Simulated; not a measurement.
# Polymorphs and borrowed structures of NaLiCl₂

NaLiCl₂ was placed in 7 structures, borrowed from other compounds or built from prototypes, and relaxed with PBEsol and then r2SCAN+rVV10, symmetry kept. Energies are static, from a final single point; gaps are the least over its mesh and special points. No spin polarisation and no zero-point or thermal terms; whether a cell exists isn't addressed.

```
                 start   ends in  volume (Å³/atom)  energy, r2SCAN+rVV10 (meV/atom)  gap, r2SCAN+rVV10 (eV)     shaken (PBEsol)
 LiGaO2 type (No. 166)      R-3m             18.96                                0                    6.45  returns (16 atoms)
InAgSe2 type (No. 160)       R3m             24.29                               91                    5.68  returns (16 atoms)
 AlCuO2 type (No. 166)      R-3m             26.47                              208                    4.83       falls 178 meV
 GaCuS2 type (No. 122)     I-42d             21.66                               60                    5.66  returns (16 atoms)
 LiScO2 type (No. 141)  I4_1/amd             19.14                                6                    6.43  returns (16 atoms)
 MgZrN2 type (No. 141)  I4_1/amd             19.15                                6                    6.43  returns (16 atoms)
  KCrO2 type (No. 194)  P6_3/mmc             19.15                               29                    6.01  returns (16 atoms)
```
Energies count from the lowest cell; the last column tells what a randomly displaced small cell does when relaxed without symmetry, which tests only the distortions that fit it.

The two lowest cells, from LiGaO2 type (No. 166) and LiScO2 type (No. 141), differ by 6 meV an atom, too little for a functional to decide. With PBEsol some shaken cells land within 15 meV an atom of the lowest symmetric one. Other structures, not tried here, could lie lower.

The start from MgZrN2 type (No. 141) relaxes into the same structure as LiScO2 type (No. 141). The falls are PBEsol's, in meV an atom on the shaken cell's own mesh; a cell that falls isn't a minimum, and its place in the table may change once it distorts.

The cells in order of energy (the first three):
- LiGaO2 type (No. 166): R-3m, 18.96 Å³ an atom. Na is surrounded by 6 Cl at 2.74 Å; Li is surrounded by 6 Cl at 2.59 Å; Cl is surrounded by 3 Li at 2.59 Å and 3 Na at 2.74 Å.
- LiScO2 type (No. 141): I4_1/amd, 19.14 Å³ an atom. Around Na lie 6 Cl at 2.70–2.76 Å; around Li lie 6 Cl at 2.50–2.70 Å; around Cl lie 3 Li at 2.50–2.70 Å and 3 Na at 2.70–2.76 Å.
- KCrO2 type (No. 194): P6_3/mmc, 19.15 Å³ an atom. Na has 6 Cl at 2.78 Å; Li has 6 Cl at 2.58 Å; Cl has 3 Li at 2.58 Å and 3 Na at 2.78 Å.

The lowest symmetric cell:
```xyz
4
Lattice="1.8781 1.0843 6.2052 -1.8781 1.0843 6.2052 0.0000 -2.1687 6.2052" Properties=species:S:1:pos:R:3 pbc="T T T"
Na    0.0000    0.0000    0.0000
Li    0.0000    0.0000    9.3079
Cl    0.0000    0.0000   14.0881
Cl    0.0000    0.0000    4.5276
```

Wall times: PBEsol relaxation (14 runs, 4 to 16 atoms), 4.9 to 94 s each on 2 threads, plus one NVIDIA H100 GPU for 7 of the runs; r2SCAN+rVV10 single point (7 runs, 4 to 8 atoms), 9.9 to 19 s each on 2 threads; r2SCAN+rVV10 relaxation (7 runs, 4 to 8 atoms), 30 s to 3 min each on 2 threads. They ran on 2 threads of AMD EPYC 7R13 (Zen 3), plus one NVIDIA H100 GPU for 7 of the runs. Launch command of the longest: `dft run input.yaml --threads 2 --pin off --max-ram 20275MiB --backend cpu --events-out ev --progress --plain --runs-dir out`. The times give a sense of scale, and aren't a controlled comparison. The hosts were shared with other jobs. The program was a development build.
